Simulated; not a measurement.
Below is a relaxed structure of In6As. The cell was found from a structure generator's guess, not taken from experiment.

All numbers below come from DFT PBE, scalar-relativistic, plane waves, PAW. Cutoff 420 eV, Γ-centred mesh, Gaussian smearing, no spin polarisation.

```
In As
1.0
     6.30841    0.00000    0.00000
    -3.15421    5.46325    0.00000
     0.00000    0.00000    5.73863
In As
6 1
Direct
  0.38599 0.38599 0.24358
  0.00000 0.61401 0.24358
  0.61401 0.00000 0.24358
  0.00000 0.38599 0.75642
  0.38599 0.00000 0.75642
  0.61401 0.61401 0.75642
  0.00000 0.00000 0.50000
```

Formation energies are uncorrected and refer to the elements' standard structures at the same level.

Question: Find its symmetry and describe it.

Answer: P-31m (No. 162). Conventional cell: a = 6.308 Å, c = 5.739 Å. In is surrounded by 1 As at 2.85 Å and 2 In at 3.14–3.28 Å; around As lie 6 In at 2.85 Å.

Question: What is its formation energy per atom?

Answer: +0.04 eV/atom. The separate elements lie lower, so it is unstable against them.

Question: Is it a metal?

Answer: Yes, bands cross the Fermi level on the 6×6×6 mesh.

Question: From what recipe could a structure generator have reached it?

Answer: One such recipe: species swapped into a database cell of MoCl6 (P-31m, No. 162). Other recipes can lead to the same cell.

The last run used a 6×6×6 mesh for its 7-atom cell and Gaussian smearing of 0.10 eV. For metals, differences of a few meV/atom aren't resolved. The cell is a metal run without spin; a magnetic state may lie lower. The reference form of As is held partly by dispersion forces, which this level lacks. A structure relaxed within its symmetry needn't be a true minimum. Another cell of the same search, in R-3, lies 24 meV/atom lower, so this cell isn't the stable form at this level.

Run times: 3 of the runs behind this (PBE cell relaxation; inputs of 7 atoms) took 53 s to 4 min of wall time each, on one thread of Intel Xeon at 2.7 GHz. Launch command: `dft run input.yaml --threads 1 --pin off --max-ram 2560MiB --backend cpu --events-out ev --progress --plain --runs-dir out`. The hosts were shared, and the program was a development build.
